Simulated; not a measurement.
**Elastic constants of CsSnF3 at 3.3 GPa (stress–strain coefficients): input and output**

Level of theory: DFT PBEsol, scalar-relativistic, plane waves, PAW.

Launched with:
```bash
dft run input.yaml --threads 1 --pin off --max-ram 1228MiB --backend cpu --events-out ev --progress --plain --runs-dir out
```

Input (bare energies are in eV):
```yaml
crystal:
  lattice:
    - [4.6211, 0.0, 0.0]
    - [0.0, 4.6211, 0.0]
    - [0.0, 0.0, 4.6211]
  atoms:
    - { symbol: Cs, position: [0.0, 0.0, 0.0] }
    - { symbol: Sn, position: [0.5, 0.5, 0.5] }
    - { symbol: F, position: [0.5, 0.5, 0.0] }
    - { symbol: F, position: [0.5, 0.0, 0.5] }
    - { symbol: F, position: [0.0, 0.5, 0.5] }
basis:
  ecutwfc: 420
kpoints:
  mp_grid: { grid: [6, 6, 6] }
hamiltonian:
  xc: pbesol
scf:
  occupations: { method: fixed }
output:
  forces: true
  stress: true
  eigenvalues: true
elastic:
  mode: relaxed_ion
  stencil: two_point
```

From the output:
```
--- Elastic constants: 2 strain directions × 2 members + reference (group order 48) ---
  dense FFT box of the reference and of every strained cell: 32×32×32
  strains applied: 11, 23; error gains: componentwise 1.00 (the most a stress slope's error grows in a printed constant), spectral 1.73 (1 for all six strains in a standard setting)
  C = ∂σ_k/∂η_j (tension-positive GPa; Voigt order 11 22 33 23 13 12):
       115.290     35.041     35.041     -0.000     -0.000     -0.000
        35.041    115.290     35.041     -0.000     -0.000     -0.000
        35.041     35.041    115.290     -0.000     -0.000     -0.000
        -0.000     -0.000     -0.000     11.350      0.000      0.000
        -0.000     -0.000      0.000     -0.000     11.350      0.000
         0.000      0.000      0.000      0.000      0.000     11.350
  reference stress σ⁰ (GPa):     -3.268     -3.268     -3.268     -0.000     -0.000      0.000
  C* (energy form; C + prestress term) asymmetry max|C*_kj − C*_jk| = 1.448e-17 GPa — a small one proves nothing (zero by symmetry where the batch's group is 432, −43m or m−3m); a large one is finite-difference/SCF noise where every solve ...
  moduli (Voigt/Reuss/Hill, GPa): K = 61.79/61.79/61.79   G = 22.86/15.92/19.39   E = 52.65   ν = 0.358
  mechanically stable: yes (min eigenvalue of sym C = 11.35 GPa)
  strain η (Voigt 11):  stress-route row diagonal C_11 = 115.29 GPa, energy-path curvature d²(F+E_count+ΔE)/dδ²/Ω₀ = 116.34 GPa
         δ    σ_11 (GPa) F (eV) n_scf n_hpsi n_pw
    -2.000e-3      -3.5012      -13940.6442233      10   23104   1956   relax 0 steps, max|allowed force component| 3.31e-30 eV/Å
     2.000e-3      -3.0400      -13940.6522666       7   19879   1956   relax 0 steps, max|allowed force component| 1.39e-29 eV/Å
  strain η (Voigt 23):  stress-route row diagonal C_44 = 11.35 GPa, energy-path curvature d²(F+E_count+ΔE)/dδ²/Ω₀ = 13.87 GPa
         δ    σ_23 (GPa) F (eV) n_scf n_hpsi n_pw
    -2.000e-3      -0.0227      -13940.6483935       9   28260   1956   relax 0 steps, max|allowed force component| 1.99e-29 eV/Å
     2.000e-3       0.0227      -13940.6483935       7   24577   1956   relax 0 steps, max|allowed force component| 2.24e-29 eV/Å
```

It took 18 s on 1 thread of Intel(R) Xeon(R) 6975P-C (Granite Rapids) (shared host), peak memory 0.54 GiB.

The cell is the ideal cubic perovskite prototype; whether it is the stable structure of this composition wasn't checked.

Symmetry holds off the tilts and polar distortions that many cubic perovskites undergo.